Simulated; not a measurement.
Below is a relaxed structure of PdPt₃Se₈. The cell was found from a structure generator's guess, not taken from experiment.

Computed with an electronic-structure code, DFT PBE, scalar-relativistic, plane waves, PAW. Cutoff 420 eV, Γ-centred mesh, Gaussian smearing, no spin polarisation.

```yaml
crystal:
  lattice:
    - [3.75156, 0.00000, 0.00000]
    - [-1.87578, 3.24895, 0.00000]
    - [0.00000, 0.00000, 25.00133]
  atoms:
    - { symbol: Pd, position: [0.00000, 0.00000, 0.50000] }
    - { symbol: Pt, position: [0.00000, 0.00000, 0.74461] }
    - { symbol: Pt, position: [0.00000, 0.00000, 0.00000] }
    - { symbol: Pt, position: [0.00000, 0.00000, 0.25539] }
    - { symbol: Se, position: [0.33333, 0.66667, 0.79693] }
    - { symbol: Se, position: [0.33333, 0.66667, 0.05227] }
    - { symbol: Se, position: [0.33333, 0.66667, 0.30763] }
    - { symbol: Se, position: [0.33333, 0.66667, 0.55209] }
    - { symbol: Se, position: [0.66667, 0.33333, 0.94773] }
    - { symbol: Se, position: [0.66667, 0.33333, 0.20307] }
    - { symbol: Se, position: [0.66667, 0.33333, 0.44791] }
    - { symbol: Se, position: [0.66667, 0.33333, 0.69237] }
```

Energies over the elements count from the elements' standard structures at the same level, with no fitted energy shifts.

Q: Find its symmetry and describe it.

A: P-3m1 (No. 164), with Pd and Pt ordered on cadmium iodide sites. Conventional cell: a = 3.752 Å, c = 25.001 Å. Pd has 6 Se at 2.53 Å; around Pt on a site of symmetry 3m lie 6 Se at 2.53 Å; around Pt on a site of symmetry -3m lie 6 Se at 2.53 Å; Se on its first site has 3 Pt at 2.53 Å; 3 more sites not described.

Q: How far does it lie from the elements in energy?

A: −0.363 eV/atom. It lies below the elements, which doesn't yet make it stable against other compounds or structures.

Q: Is it a metal?

A: No, the gap on the 12×12×2 mesh is 0.42 eV.

The last run used a 12×12×2 mesh (in the run's order of axes) for its 12-atom cell and Gaussian smearing of 0.02 eV. No dispersion correction is applied, so the spacing and binding between layers, chains or molecules are poorly described. Spin–orbit coupling, which can matter for Pt, is left out. Kohn–Sham gaps at this level usually fall short of measured ones. The reference form of Se is held partly by dispersion forces, which this level lacks. Symmetry constrained the relaxation, so the result can be a saddle point.

Wall-clock times with 12 atoms in the input, where recorded: PBE single point (2 runs), 5.7 to 20 s each; PBE cell relaxation (3 runs), 63 s to 6.1 min each. They ran on 4 threads of Intel Xeon at 2.7 GHz. Launch command: `dft run input.yaml --threads 4 --pin off --max-ram 8192MiB --backend cpu --events-out ev --progress --plain --runs-dir out`. Each time covers all that its run computed. The hosts were shared with other jobs. The program was a development build.
